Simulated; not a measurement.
Theory: DFT PBE, scalar-relativistic, plane waves, PAW. Cutoff 420 eV, Γ-centred meshes of about 0.25 Å⁻¹ or finer for metals and 0.3 Å⁻¹ for insulators (2π included), Gaussian smearing. No spin polarisation.

All energies are static (0 K, no zero-point motion).

Two forms of NbAs were relaxed alike.

A.

Space group P6_3/mmc (No. 194). a = 3.404 Å, b = 3.404 Å, c = 7.046 Å, α = 90.00°, β = 90.00°, γ = 120.00°
```
atom  site  symmetry       x       y       z
  Nb    2a      -3m. 0.0000  0.0000  0.0000
  As    2d      -6m2  0.3333  0.6667  0.7500
```

B.

Space group P-6m2 (No. 187). a = 3.425 Å, b = 3.425 Å, c = 3.488 Å, α = 90.00°, β = 90.00°, γ = 120.00°
| atom | site | symmetry | x | y | z |
| --- | --- | --- | --- | --- | --- |
| Nb | 1a | -6m2 | 0.0000 | 0.0000 | 0.0000 |
| As | 1d | -6m2 | 0.3333 | 0.6667 | 0.5000 |

Problem. Which is lower in energy, and by how much?

Solution. B is lower, by 52 meV/atom. A has space group P6_3/mmc (No. 194), 17.7 Å³/atom and no gap on its mesh; B has the tungsten carbide type, space group P-6m2 (No. 187), 17.7 Å³/atom and no gap. Counting As atoms around Nb (those within 1.25 times the shortest such distance or 1.15 times the sum of covalent radii, 1.27 where that leaves under three), A and B both have Nb 6. Both come from trial cells of a structure search. The part of the Crystallography Open Database at hand lists NbAs in space group No. 109, which no cell shown has.

Trial moments fell under 0.15 μB along the way in P6_3/mmc and P-6m2; another start might hold them. With atoms moved at random, A and B came back.

Wall times with 2 to 4 atoms in the input, where recorded: PBE single point (2 runs), 2 to 2.9 s each; PBE cell relaxation (2 runs), 12 to 22 s each. They ran on one thread of AMD EPYC 9R45 (Zen 5). Launch command: `dft run input.yaml --threads 1 --pin off --max-ram 2560MiB --backend cpu --events-out ev --progress --plain --runs-dir out`. The times give a sense of scale, and aren't a controlled comparison. The hosts were shared with other jobs. The program was a development build.
